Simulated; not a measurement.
**Structure relaxation of Al3Cu2**

Method: DFT r2SCAN, scalar-relativistic, plane waves, PAW. Cutoff 500 eV, Γ-centred k mesh, Gaussian smearing, no spin polarisation in the final step.

The start puts Al3Cu2 on the sites of a reported Ni3S2 cell (R32, No. 155), with Cu in place of S, Al in place of Ni, at a guessed volume.

```xyz
5
Lattice="2.9045 1.6769 2.4052 -2.9045 1.6769 2.4052 0.0000 -3.3539 2.4052" Properties=species:S:1:pos:R:3 pbc="T T T"
Al    0.7409   -1.2834    3.6078
Al    0.7409    1.2834    3.6078
Al   -1.4819    0.0000    3.6078
Cu    0.0000    0.0000    1.8191
Cu    0.0000    0.0000    5.3966
```

Steps on the 6×6×6 mesh (5 atoms). 10 of 11 steps are shown, and the free energy counts from the last. Trial steps that were taken back and renewals of the plane-wave basis can be among the rows.

```tsv
step	ΔF (meV/atom)	V (Å³/atom)	P (GPa)	largest force component (eV/Å)
1	564.1	14.06	30.38	0.974
2	339.8	15.83	12.23	0.470
3	262.1	17.36	2.67	0.330
4	228.3	18.22	-1.24	0.337
5	166.9	18.55	-3.86	0.438
6	100.7	18.51	-6.67	0.378
7	30.6	17.14	-4.30	0.428
8	3.3	15.85	-0.99	0.078
9	1.7	15.76	0.15	0.006
11	0.0	15.76	0.12	0.002
```

A final relaxation ran on a 12×12×12 mesh. The relaxed crystal, R32 (No. 155):

```cif
data_structure
_symmetry_space_group_name_H-M 'R32:H'
_symmetry_Int_Tables_number 155
_cell_length_a 5.5882
_cell_length_b 5.5882
_cell_length_c 8.7424
_cell_angle_alpha 90.000
_cell_angle_beta 90.000
_cell_angle_gamma 120.000
_cell_volume 236.43
loop_
_atom_site_label
_atom_site_type_symbol
_atom_site_symmetry_multiplicity
_atom_site_Wyckoff_symbol
_atom_site_fract_x
_atom_site_fract_y
_atom_site_fract_z
_atom_site_occupancy
Al1 Al 9 e 0.33333 0.27773 0.16667 1
Cu1 Cu 6 c 0.33333 0.66667 0.02658 1
```

```json
{"Volume per atom": "15.76 Å³", "Density": "4.38 g/cm³", "Energy over the elements": "0.03 eV/atom", "Gap on the 12×12×12 mesh": "0 eV (a metal)"}
```

Energies over the elements count from the elements' standard structures at the same level, with no empirical corrections.

The final run used a 12×12×12 mesh on its 5-atom cell and 0.10 eV smearing. The k mesh leaves about 4 meV/atom of noise in metals.

A structure relaxed within its symmetry needn't be a true minimum.

Cost: 3 runs of about 8.2 core-minutes in all, on Arm Neoverse V2 (shared hosts).